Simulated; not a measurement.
# One structure, 3 elements: Ta3Si, Ta3Sn, Ta3Pb

Plane-wave DFT with scalar-relativistic PAW potentials, cutoff 420 eV, Γ-centred meshes chosen by cell and gap, Gaussian smearing with energies taken to zero width. Every cell was relaxed (cell and atoms) in a run of its own, within the symmetry of its start. Functional: PBE.

All members share space group I4/mmm and the same sites; only the element on one set of sites changes (Si, Sn, Pb). Members needn't be the stable form of their composition. Energies over the elements, where given, are against the elements' standard states in the same functional (H₂, N₂, O₂ and halogens uncorrected, Hg as a solid). The first member:

Space group I4/mmm (No. 139). a = 3.918 Å, b = 3.918 Å, c = 8.907 Å, α = 90.00°, β = 90.00°, γ = 90.00°
```
atom site symmetry x y z
  Ta    2b     4/mmm  0.5000  0.5000  0.0000
  Ta    4d      -4m2  0.5000  0.0000  0.2500
  Si    2a     4/mmm  0.0000  0.0000  0.0000
```

| compound | V (Å³/atom) | a (Å) | c (Å) | energy over elements (eV/atom) |
| --- | --- | --- | --- | --- |
| Ta3Si | 17.09 | 3.918 | 8.907 | -0.079 |
| Ta3Pb | 19.57 | 4.294 | 8.491 | 0.395 |

Q: Predict the member with Sn.

A: V (Å³/atom) 19.04, a (Å) 4.263, c (Å) 8.378, energy over elements (eV/atom) 0.094. Interpolating linearly in period between Si and Pb would give 18.75 Å³/atom (1.5 % too small), with 0.237 eV/atom over the elements. Over the whole series the volume grows at each step down the group; all are metallic on the mesh; binding against the elements weakens.

Spin-orbit coupling is left out, which matters for the bands of heavy elements. For Tl, Pb and Bi spin-orbit coupling shifts energies too.

Cost: 7 timed runs behind this took 1.4 s to 5 min of wall time each (median 6.6 s), on one thread of Arm Neoverse V1 or Intel Xeon 6975P-C (Granite Rapids), where recorded. Launch command of the longest: `dft run input.yaml --threads 1 --pin off --max-ram 2560MiB --backend cpu --events-out ev --progress --plain --runs-dir out`. Some hosts were shared, and the program was a development build.
